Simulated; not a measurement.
Theory: DFT PBE, scalar-relativistic, plane waves, PAW. Settings: cutoff 420 eV, Γ-centred meshes spaced at most about 0.3 Å⁻¹, and about 0.25 Å⁻¹ or finer for metals (2π included), Gaussian smearing. No spin polarisation.

All energies are static (0 K, no zero-point motion).

Question: Order these relaxed structures of CaZr2N2 by energy, lowest first, with the energy over the lowest of them.
A.

```xyz
5
Lattice="3.3459 0.0000 0.0000 -1.6730 2.8976 0.0000 0.0000 0.0000 8.2321" Properties=species:S:1:pos:R:3 pbc="T T T"
Ca    0.0000    0.0000    0.0000
Zr    0.0000    1.9318    5.5487
Zr    1.6730    0.9659    2.6834
N     1.6730    0.9659    6.5861
N     0.0000    1.9318    1.6460
```

B.

```xyz
5
Lattice="-1.7302 2.2692 5.2422 1.7302 -2.2692 5.2422 1.7302 2.2692 -5.2422" Properties=species:S:1:pos:R:3 pbc="T T T"
Ca    0.0000    0.0000    0.0000
Zr    0.0000    0.0000    7.2250
Zr    0.0000    0.0000    3.2593
N     0.0000    2.2692    3.3426
N     1.7302    0.0000    1.8995
```

C.

```xyz
5
Lattice="-1.6290 1.6290 7.4456 1.6290 -1.6290 7.4456 1.6290 1.6290 -7.4456" Properties=species:S:1:pos:R:3 pbc="T T T"
Ca    0.0000    0.0000    0.0000
Zr    0.0000    0.0000   10.0830
Zr    0.0000    0.0000    4.8081
N     0.0000    0.0000   12.3227
N     0.0000    0.0000    2.5685
```

Answer: C (0 meV/atom), B (38 meV/atom), A (108 meV/atom). Forms: C I4/mmm; B Immm; A P-3m1. Counting N atoms around Ca and Zr (those within 1.25 times the shortest such distance or 1.15 times the sum of covalent radii): C has Ca 2, Zr 5; B has Ca 4, Zr 4; A has Ca 6, Zr 3. All come from invented guesses. The lowest form computed isn't among them: it has space group P6_3mc (No. 186), 15.9 Å³/atom and lies 5 meV/atom below the best shown.

Cells relaxed within their symmetry can be saddle points. Some types were kept out of the candidates beforehand, so the set may lack a known form.
